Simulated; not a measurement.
# Quasiparticle gap of Ga6As5P (zincblende [001] superlattice), part 2 of 3

Aim: the quasiparticle gap of Ga6As5P (zincblende [001] superlattice), starting from PBEsol.

PBEsol, then G0W0 on it, plane waves, PAW. Known limits of the many-body steps: finite bands, screening cutoff and k mesh; no spin-orbit coupling in G0W0; d shells not analysed; large ε∞ on the G0W0 mesh.

So far. Step 2 (Bands along the symmetry lines): Over mesh and path the gap is 0.625 eV, direct, at k = Γ.

**3. The quasiparticle correction**

G0W0 replaces the xc potential by a self-energy built once from the orbitals of the start. Levels are corrected in the window of bands that the input names, at points of the mesh.

This step: G0W0 on PBEsol, plane waves, PAW; PAW set soft_1.

input.yaml

```yaml
crystal:
  lattice:
    - [3.9792939425, 0.0, 0.0]
    - [0.0, 3.9792939425, 0.0]
    - [0.0, 0.0, 16.8298138015]
  atoms:
    - { symbol: Ga, position: [0.0, 0.0, 0.0391723872] }
    - { symbol: As, position: [0.5, 0.0, 0.1234835605] }
    - { symbol: Ga, position: [0.5, 0.5, 0.2077061762] }
    - { symbol: As, position: [0.0, 0.5, 0.2920803439] }
    - { symbol: Ga, position: [0.0, 0.0, 0.3764446862] }
    - { symbol: As, position: [0.5, 0.0, 0.460813568] }
    - { symbol: Ga, position: [0.5, 0.5, 0.5451824498] }
    - { symbol: As, position: [0.0, 0.5, 0.6295467921] }
    - { symbol: Ga, position: [0.0, 0.0, 0.7139209597] }
    - { symbol: As, position: [0.5, 0.0, 0.7981435755] }
    - { symbol: Ga, position: [0.5, 0.5, 0.8824547487] }
    - { symbol: P, position: [0.0, 0.5, 0.960813568] }
kpoints:
  mp_grid: { grid: [4, 4, 2] }
hamiltonian:
  xc: pbesol
  pseudopotentials: { kind: paw, paw: { folder: soft_1 }, xc_functional: pbe }
scf:
  occupations: { method: fixed }
gw:
  n_empty_bands: 1111
  ecut_chi: 150.0
  qp_bands: [v4, c4]
  qp_kpoints: band_edges
  screening: { model: contour_deformation }
```

Command:

```
$ dft run input.yaml --threads 2 --pin off --max-ram 73728MiB --backend cuda --events-out ev --progress --plain --runs-dir out --devices 1 --max-vram 13GiB
```

Numbers of over 12 decimals in the logs are rounded to 6 here.

The program printed:

```text
GPUs: using 1 of 1 available (devices: 1).
[...]
GPU FFT provider: cuFFT
GPU libraries: cuBLAS 13.8.2, cuFFT 12.4.0, cuSOLVER 12.3.4
Crystal: 12 atoms, lattice volume = 266.496 Å³
Basis set: ecut = 420 eV, 5225 PW (Γ)
Bands: 95, of which v1, the nominal top of the filled ones, is band 79 counted from 1 (78 counted from 0)
Symmetry: 8 space group operations
[...]
k-points: 12 of 32
[...]
GPU buffer pool allocated for 87480 grid points (all kernels)
[...]
SCF iter   1: F=—  HF=-47268.894378 eV  |F-HF|=—  |Δ(HF+E_count)|=         —  Δρ=4.43e-2  dr2=4.09e0  ethr=3.10e-3  ⟨swp⟩=5.0  Hψ=3603  notcnv=0  defer=151
[...]
SCF iter  10: F=-47268.021674 eV  HF=-47268.021674 eV  |F-HF|=6.05e-9  |Δ(HF+E_count)|=   4.26e-7  Δρ=3.94e-6  dr2=3.75e-8  ethr=6.33e-11  ⟨swp⟩=11.7  Hψ=5323  notcnv=0
SCF 1 converged in 10 iterations: F = -47268.021674 eV  dr2 = 3.75e-8
[...]
NSCF: frozen V_eff on 12 k-points
the band table was solved once the SCF had ended and its energy, with any forces and stress, was formed, with the checks that follow a solve (4386 applications of the Hamiltonian). They found nothing against the state; the energy, forces and stress were not computed again (output.eigenvalues in the input reference)
[...]
G₀W₀ screening: q 1/12
[... further progress lines ...]
SCF converged after 10 iterations
Free energy (F): -47268.021674 eV
[...]
Internal energy: -47268.021674 eV  (E = F + TS)
E sigma→0 (E₀):  -47268.021674 eV
Fermi energy:    7.690773 eV
[...]
--- Band table (eV; the first three rows and the last of 12) ---
  k-point 0: bands = [... 75 lower, 6.7283, 7.6759, 7.6908, 7.6908, 8.3097, 8.9715, 9.0055, 9.2244, ... 12 higher]
  k-point 1: bands = [... 75 lower, 7.2837, 7.2837, 7.4171, 7.4171, 8.9036, 8.9741, 9.3779, 9.4722, ... 12 higher]
  k-point 2: bands = [... 75 lower, 6.8266, 6.8362, 6.8760, 7.4181, 9.2161, 9.2747, 9.5252, 9.8985, ... 12 higher]
  k-point 11: bands = [... 75 lower, 4.7586, 4.7722, 4.8048, 4.8272, 9.4488, 9.5775, 9.5990, 9.7357, ... 12 higher]
--- G₀W₀: contour deformation, 8 samples at zero and on the imaginary axis and 1 off it, 32 q-points, 1111 empty bands' worth ---
  eigenvalues of the whole cell's RPA ε∞ on this k-mesh (on a slab, of 1 + 4πα/V) = 32.2020, 38.2822, 38.2822; static W/v taken at q = 0 is 0.025102
  bands read: the sum over 1190 bands ends inside a degenerate multiplet in 1 slot, whose members it reads at an even weight; the widest, k=1: bands 1190 to 1191 (counted from 1) at 1/2 each
  gw.qp_kpoints: band_edges: 8 of 12 stored k-points solved, in 1 pass; an edge of the gap read off the rows below is read off those points alone
    valence top: of the k-points left out ik 6 came nearest to being solved in a further pass, in band 78 (counted from 1, as in the quasiparticle table): it holds the edge there only if its correction is more favourable than any solved in that band by at least 1.197 eV; those differ by 0.065 eV
    conduction bottom: of the k-points left out ik 6 came nearest to being solved in a further pass, in band 80 (counted from 1, as in the quasiparticle table): it holds the edge there only if its correction is more favourable than any solved in that band by at least 1.000 eV; those differ by 0.302 eV
    ik  band        ε_KS         Σx   Σc(E_QP)       V_xc       Z   E_QP_lin       E_QP  E_QP is
     0    76      6.7283   -16.1935     1.3847   -14.3037  0.7493     6.2061     6.2231  root
     0    77      7.6759   -16.4614     0.6232   -15.3870  0.7607     7.2144     7.2247  root
     0    78      7.6908   -16.9523     1.0607   -15.4016  0.7579     7.1865     7.2008  root
     0    79      7.6908   -16.9523     1.0607   -15.4016  0.7579     7.1865     7.2008  root
     0    80      8.3097   -11.9981    -3.6866   -15.9989  0.7711     8.6276     8.6239  root
     0    81      8.9715    -7.6482    -3.9536   -11.7051  0.7670     9.0752     9.0749  root
     0    82      9.0055    -6.8281    -3.8830   -10.7356  0.7750     9.0300     9.0300  root
     0    83      9.2244    -7.3357    -3.8959   -11.2867  0.7732     9.2796     9.2794  root
     1    76      7.2837   -16.6066     1.1844   -14.9274  0.7535     6.7737     6.7890  root
     1    77      7.2837   -16.6066     1.1844   -14.9274  0.7535     6.7737     6.7890  root
     1    78      7.4171   -16.5890     1.1218   -14.9783  0.7566     6.9137     6.9282  root
     1    79      7.4171   -16.5890     1.1218   -14.9783  0.7566     6.9137     6.9282  root
     1    80      8.9036    -7.5778    -3.9026   -11.5644  0.7692     8.9878     8.9876  root
     1    81      8.9741    -7.0879    -3.8619   -10.9834  0.7737     9.0077     9.0077  root
     1    82      9.3779    -9.4551    -3.8091   -13.3829  0.7637     9.4971     9.4967  root
     1    83      9.4722    -9.8475    -3.7718   -13.7437  0.7660     9.5972     9.5967  root
     2    76      6.8266   -16.3813     1.3794   -14.4920  0.7509     6.2991     6.3167  root
     2    77      6.8362   -16.0569     1.0009   -14.5865  0.7546     6.3542     6.3666  root
     2    78      6.8760   -16.0379     0.9946   -14.5729  0.7552     6.3929     6.4055  root
     2    79      7.4181   -16.8219     1.1795   -15.1437  0.7556     6.9039     6.9194  root
     2    80      9.2161    -9.7921    -3.8593   -13.8346  0.7661     9.4004     9.3993  root
     2    81      9.2747    -9.8207    -3.8542   -13.8634  0.7681     9.4644     9.4632  root
     2    82      9.5252    -7.7925    -4.0335   -11.9300  0.7684     9.6295     9.6291  root
     2    83      9.8985    -8.2946    -4.1329   -12.5523  0.7629    10.0239    10.0234  root
     3    76      6.7895   -15.9476     1.0513   -14.4228  0.7534     6.3032     6.3161  root
     3    77      6.8101   -15.9710     1.0290   -14.4689  0.7546     6.3241     6.3370  root
     3    78      7.1477   -16.6584     1.2737   -14.8804  0.7524     6.6270     6.6434  root
     3    79      7.2894   -16.6758     1.2153   -14.9609  0.7552     6.7742     6.7899  root
     3    80      9.3487    -9.2060    -3.9877   -13.3641  0.7636     9.5201     9.5192  root
     3    81      9.3954   -10.0449    -3.9054   -14.1646  0.7669     9.6114     9.6098  root
     3    82      9.6055    -8.4781    -4.0241   -12.6372  0.7663     9.7410     9.7404  root
     3    83      9.7661    -7.6223    -4.0604   -11.7685  0.7690     9.8522     9.8520  root
     4    76      6.5639   -16.3578     1.5071   -14.3293  0.7481     6.0232     6.0424  root
     4    77      6.5915   -16.3913     1.4973   -14.3716  0.7487     6.0498     6.0690  root
     4    78      6.5983   -16.4105     1.4988   -14.3889  0.7487     6.0562     6.0754  root
     4    79      6.6011   -16.4042     1.4981   -14.3844  0.7486     6.0602     6.0793  root
     4    80      9.2581    -9.7347    -3.9241   -13.8213  0.7620     9.4215     9.4206  root
     4    81      9.3318   -10.0640    -3.8574   -14.0992  0.7664     9.5106     9.5096  root
     4    82      9.3324    -9.9361    -3.8727   -13.9787  0.7658     9.5032     9.5022  root
     4    83      9.3521   -10.0033    -3.8824   -14.0668  0.7656     9.5344     9.5332  root
[...]
10    80      8.9708    -7.0045    -3.7233   -10.7395  0.7792     8.9826     8.9826  root
    10    81      9.1355    -6.9081    -3.7510   -10.6576  0.7790     9.1339     9.1339  root
    10    82      9.2845    -8.1624    -3.7929   -12.0377  0.7729     9.3670     9.3668  root
    10    83      9.2845    -8.1624    -3.7929   -12.0377  0.7729     9.3670     9.3668  root
    11    76      4.7586   -15.4904     2.0281   -12.9311  0.7247     4.2050     4.2274  root
    11    77      4.7722   -15.2482     1.9608   -12.7664  0.7266     4.2301     4.2512  root
    11    78      4.8048   -15.2934     1.9592   -12.8108  0.7267     4.2600     4.2813  root
    11    79      4.8272   -15.3091     1.9349   -12.8478  0.7283     4.2791     4.3007  root
    11    80      9.4488    -7.2832    -3.8505   -11.1633  0.7735     9.4784     9.4784  root
    11    81      9.5775    -7.1428    -3.8572   -11.0137  0.7745     9.5912     9.5912  root
    11    82      9.5990    -7.1946    -3.8517   -11.0591  0.7744     9.6118     9.6118  root
    11    83      9.7357    -7.0535    -3.8978   -10.9557  0.7729     9.7401     9.7401  root
```

Elapsed: 2.2 min, on 1 × NVIDIA H100 80GB HBM3 (shared by 6 runs) with 2 threads of AMD EPYC 7R13 (Zen 3), shared host; peak memory 5.1 GiB.

Numbers from this step:

- bands summed: 1190
- RPA ε∞ on this mesh (eigenvalues): 32.20, 38.28, 38.28
- plane waves in the screening matrix: 1093
- q-points in the mesh: 32
- G0W0 gap over the corrected points: 1.399 eV
- k of the valence top: 0, 0, 0
- k of the conduction bottom: 0, 0, 0
- starting gap on the mesh: 0.6189 eV
- Z at the valence top: 0.7607
- Z at the conduction bottom: 0.7711
- least direct G0W0 gap over the corrected points: 1.399 eV

Over 8 of 12 irreducible mesh points the G0W0 gap is 1.399 eV, direct, at k = Γ. The PBEsol gap of this run on the mesh is 0.619 eV. Other states bound it: the two that bound the G0W0 gap lie 0.634 eV apart in PBEsol, so state for state the correction is 1.399 − 0.634 = +0.765 eV, while gap against gap it is 1.399 − 0.619 = +0.780 eV. The start of this run differs from the step before in mesh (6×6×2 and 4×4×2).

Labels follow the order of the start: v1 is the top filled band, c1 the lowest empty one; levels that stay degenerate share a row, the window can cut a multiplet, doubted levels are not marked in this list, bands outside the window were not corrected, and the list may be a part of the corrected levels. The levels before and after the correction (eV, zero at the valence-band top of each column):

```
           conduction bottom  valence top
Kohn-Sham               0.62         0.00
     G0W0               1.40         0.00
```

```
             level  occupation  energy (eV)
Kohn-Sham     Γ v4           2       -0.963
Kohn-Sham     Γ v3           2       -0.015
Kohn-Sham  Γ v2-v1           2        0.000
Kohn-Sham     Γ c1           0        0.619
Kohn-Sham     Γ c2           0        1.281
Kohn-Sham     Γ c3           0        1.315
Kohn-Sham     Γ c4           0        1.534
     G0W0     Γ v4           2       -1.002
     G0W0     Γ v3           2        0.000
     G0W0  Γ v2-v1           2       -0.024
     G0W0     Γ c1           0        1.399
     G0W0     Γ c2           0        1.850
     G0W0     Γ c3           0        1.805
     G0W0     Γ c4           0        2.055
```

The parts of the quasiparticle energy for the two states that bound the G0W0 gap, in eV on the run's own scale (QP = start + Σx + Σc − Vxc, with Σc at the quasiparticle energy):

```
             edge  k  band  start       Σx      Σc      Vxc      Z     QP
      valence top  Γ    77  7.676  −16.461   0.623  −15.387  0.761  7.225
conduction bottom  Γ    80  8.310  −11.998  −3.687  −15.999  0.771  8.624
```

(Continued in part 3 of 3.)

[Paths, hosts, dates, memory and timing lines, banners, echoed tables and standing remarks are left out of the program output.]

[Logs are printed without paths, hosts, clocks, repeated set-up lines and the standing remarks that a program may print on its own settings, such as how far it seeks lower states.]

[Runs of the session that timed out or met a known fault of the program may be left out.]

[Cells called generated may have been cut or substituted from an entry of the Crystallography Open Database or the Materials Project.]

[Hosts, paths, dates, database ids (printed as entryN), source tags and the programs' standing remarks are cut or masked in the printed files.]

[Where an RPA ε∞ is given, it is that of the G0W0 mesh and is not shown converged in it. Names of k-points follow the symmetry that the program found, which can be lower than the space group named. Band edges on a path are those of the sampled points; other points can move an edge, and change direct to indirect where valleys lie close.]

[Hybrid gaps are those of their k-mesh and are not shown converged in it.]
